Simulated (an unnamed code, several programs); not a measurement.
Ba₂SeO as one 4-atom ordering (P4/mmm) on the rocksalt lattice, relaxed with PBE in the unnamed code (plane waves, PAW): space group P4/mmm (No. 123), tetragonal; a = 4.413 Å, c = 6.253 Å in the conventional setting, 30.45 Å³ an atom. Around O lie 6 Ba at 3.12–3.13 Å; around Ba lie 4 Se at 3.12 Å and 2 O at 3.13 Å; around Se lie 6 Ba at 3.12–3.13 Å; around Ba lie 4 O at 3.12 Å and 2 Se at 3.13 Å. The cell was then scaled with its shape and fractional coordinates held, which makes it stiffer than a relaxed compression. These are computed values for a spin-unpolarised cell that may be hypothetical; none is a measurement.

```csv
V (Å³/atom),E (meV/atom)
28.622,17.12
29.535,4.14
30.448,0.00
32.275,13.08
```

(1) Pass a cubic E = c₀ + c₁u + c₂u² + c₃u³, with u = V − 30.220 Å³, through these points.

(2) Where is the minimum, and what bulk modulus follows?

(3) Predict the energy and the pressure at the withheld volume, 31.362 Å³.

Results:

(1) c₀ = 0.28, c₁ = -2.274, c₂ = 4.720, c₃ = -0.2832 (meV and Å³).

(2) dE/du = 0 at u = +0.246, so V₀ = 30.47 Å³. B = V₀ d²E/dV² = 30.47 × (2c₂ + 6c₃u) = 30.47 × 9.022 = 275 meV/Å³, and 1 meV/Å³ is 0.16022 GPa: 44 GPa. A third-order Birch-Murnaghan fit to all five points gives 30.47 Å³ and 44 GPa.

(3) With u = +1.142: E ≈ 3.42 meV and P = −dE/dV ≈ -1.19 GPa. The run gives 3.35 meV and, from its stress, -1.18 GPa.

Cost: 5 of the runs behind this (PBE single point; inputs of 4 atoms) took 3.2 to 3.8 s of wall time each (median 3.7 s), on 2 threads of Arm Neoverse V1. Launch command: `dft run input.yaml --threads 2 --pin off --max-ram 2764MiB --backend cpu --events-out ev --progress --plain --runs-dir out`. The hosts were shared, so the times are rough. The unnamed code was a development build.
